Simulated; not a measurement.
# Cd$_{3}$Se$_{2}$ (P6_3/mmc) at 2 levels of theory

One geometry, relaxed with PBE; plane waves with PAW potentials, scalar-relativistic. No spin polarisation. Gaps are the least over mesh and band path; pressure is positive in compression.

```cif
data_structure
_symmetry_space_group_name_H-M 'P6_3/mmc'
_symmetry_Int_Tables_number 194
_cell_length_a 4.0789
_cell_length_b 4.0789
_cell_length_c 18.4331
_cell_angle_alpha 90.000
_cell_angle_beta 90.000
_cell_angle_gamma 120.000
_cell_volume 265.59
loop_
_atom_site_label
_atom_site_type_symbol
_atom_site_symmetry_multiplicity
_atom_site_Wyckoff_symbol
_atom_site_fract_x
_atom_site_fract_y
_atom_site_fract_z
_atom_site_occupancy
Cd1 Cd 4 f 0.33333 0.66667 0.82352 1
Cd2 Cd 2 a 0.00000 0.00000 0.00000 1
Se1 Se 4 f 0.66667 0.33333 0.91024 1
```

```csv
level,cutoff (eV),k mesh,gap (eV),pressure (GPa)
PBE,420,12×12×2,0.09,0.0
```

What comes out on the same cell with r2SCAN?

```json
{"level": "r2SCAN", "cutoff (eV)": "500", "k mesh": "12×12×2", "gap (eV)": "0.49", "pressure (GPa)": "-1.6"}
```

The cell was found from a structure generator's guess, not taken from experiment.

Wall times with 10 atoms in the input, where recorded: PBE cell relaxation (2 runs), 65 s to 4.5 min each; PBE single point, 5.6 min; r2SCAN single point, 9.8 min. They ran on one thread of Arm Neoverse V1. Each time covers all that its run computed. The hosts were shared, so the times are rough. The program was a development build.
